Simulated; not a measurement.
All numbers below come from an electronic-structure code, DFT PBE, scalar-relativistic, plane waves, PAW. All cells share a 420 eV cutoff and Γ-centred k meshes spaced at most about 0.3 Å⁻¹ (2π included). No spin polarisation.

All energies are static (0 K, no zero-point motion).

Compare these two cells of CaO, each relaxed at this level.

A.

```
Ca O
1.0
    -3.96917    3.96917    2.38537
     3.96917   -3.96917    2.38537
     3.96917    3.96917   -2.38537
Ca O
4 4
Direct
  0.35227 0.85227 0.20454
  0.64773 0.14773 0.79546
  0.85227 0.64773 0.50000
  0.14773 0.35227 0.50000
  0.35338 0.14662 0.50000
  0.64662 0.85338 0.50000
  0.85338 0.35338 0.20675
  0.14662 0.64662 0.79325
```

B.

```
Ca O
1.0
     0.00000    2.62171    2.62171
     2.62171    0.00000    2.62171
     2.62171    2.62171    0.00000
Ca O
1 1
Direct
  0.00000 0.00000 0.00000
  0.75000 0.75000 0.75000
```

Problem. Which is lower in energy, and by how much?

Solution. A is lower, by 60 meV/atom. A has space group I4/mcm (No. 140), 18.8 Å³/atom and a gap of 2.37 eV on its mesh; B has the zinc blende type, space group F-43m (No. 216), 18.0 Å³/atom and a gap of 3.27 eV. Counting O atoms around Ca (those within 1.25 times the shortest such distance or 1.15 times the sum of covalent radii), A has Ca 5 and B has Ca 4. The lower one is the more open, so pressure narrows the difference. In A, Ca is surrounded by 5 O at 2.31–2.39 Å; around O lie 5 Ca at 2.31–2.39 Å. In B, Ca has 4 O at 2.27 Å; O has 4 Ca at 2.27 Å. Both come from invented guesses. Shaken at random and relaxed again, A came back. The lowest form computed isn't among them: it has the rock salt type, space group Fm-3m (No. 225), 14.1 Å³/atom, is reached from a measured cell (COD) and lies 120 meV/atom below the best shown.

Kohn–Sham gaps at this level usually fall short of measured ones. Cells without such a test can be saddle points. Some candidate types were left out of the draw beforehand, so a known form may be missing.
